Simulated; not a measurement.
**VSbS₄: competing structures**

All numbers below come from DFT PBE, scalar-relativistic, plane waves, PAW. Settings: cutoff 420 eV, Γ-centred meshes spaced at most about 0.3 Å⁻¹, and about 0.25 Å⁻¹ or finer for metals (2π included), Gaussian smearing. Spin is collinear in cells that carry moments; the others ran without spin or lost their moments.

The zero of energy is the elements' standard structures at the same level; no fitted shifts are applied.

These are static total energies at zero pressure. The comparison covers the computed candidates alone. No dispersion correction is applied, so the spacing and binding between layers, chains or molecules are poorly described (P4/mmm), and this can change margins and order among such cells. Spin–orbit coupling, which can matter for Sb, is left out. No Hubbard U is applied to the 3d shell of V. The reference form of S is held partly by dispersion forces, which this level lacks. The magnetic state reached may not be the lowest.

Invented guesses were relaxed alike, and ends that match in structure, energy and magnetic state were merged. ΔE counts from the first row. Coordination counts S or Sb atoms around V (for each partner element, those within 1.25 times its shortest distance or 1.15 times the sum of covalent radii, where it is the nearest in units of that sum or under 1.3). The ends were matched against large subsets of the Crystallography Open Database and the Materials Project, so a missing match doesn't prove that a structure is unreported.

```json
{"#": "1", "reached from": "CeDyC4 type (P4/mmm)", "type and space group": "P4/mmm (No. 123)", "atoms": "6", "Å³/atom": "19.5", "coordination": "V 8", "ΔE (meV/atom)": "0", "gap on mesh (eV)": "0.00", "moments": "parallel, 2.0 μB", "in databases": "no match"}
{"#": "2", "reached from": "random cell", "type and space group": "I4/mmm (No. 139)", "atoms": "6", "Å³/atom": "22.7", "coordination": "V 6", "ΔE (meV/atom)": "13", "gap on mesh (eV)": "0.00", "moments": "none", "in databases": "no match"}
{"#": "3", "reached from": "ErInCu4 type (F-43m)", "type and space group": "F-43m (No. 216)", "atoms": "6", "Å³/atom": "18.1", "coordination": "V 16", "ΔE (meV/atom)": "872", "gap on mesh (eV)": "0.00", "moments": "parallel, 2.7 μB", "in databases": "no match"}
```

The lowest: Space group P4/mmm (No. 123), tetragonal, a = 3.319 Å, c = 10.611 Å. V has 8 S at 2.60 Å, 4 V at 3.32 Å and 2 S at 3.70 Å; Sb is surrounded by 8 S at 2.84 Å and 4 Sb at 3.32 Å; S on its first site has 4 Sb at 2.84 Å, 9 S at 3.22–3.48 Å and 1 V at 3.70 Å; around S on its second site lie 1 S at 2.24 Å, 4 V at 2.60 Å, 4 S at 3.32 Å and 4 S at 3.48 Å. Its energy over the elements is +0.05 eV/atom. A positive value: parting into the elements would lower its energy. An observed structure of this formula, if there is one, may be missing.

```
V Sb S
1.0
     3.31941    0.00000    0.00000
     0.00000    3.31941    0.00000
     0.00000    0.00000   10.61114
V Sb S
1 1 4
Direct
  0.00000 0.00000 0.00000
  0.50000 0.50000 0.50000
  0.00000 0.00000 0.65149
  0.00000 0.00000 0.34851
  0.50000 0.50000 0.10575
  0.50000 0.50000 0.89425
```

The second: Space group I4/mmm (No. 139), tetragonal, a = 7.031 Å, c = 5.499 Å. V is surrounded by 4 S at 2.26 Å and 2 Sb at 2.75 Å; Sb has 4 S at 2.71 Å, 2 V at 2.75 Å and 8 S at 3.56 Å; S is surrounded by 1 V at 2.26 Å, 1 Sb at 2.71 Å, 2 S at 2.78 Å, 2 S at 3.20 Å and 2 Sb at 3.56 Å. Counting S or Sb atoms around V, the first has V 8 and the second has V 6. The first holds S–S pairs (shortest 2.24 Å); in the second the shortest S–S distance is 2.78 Å. Cells relaxed within their symmetry can be saddle points. Some candidate types were left out of the draw beforehand, so a known form may be missing.
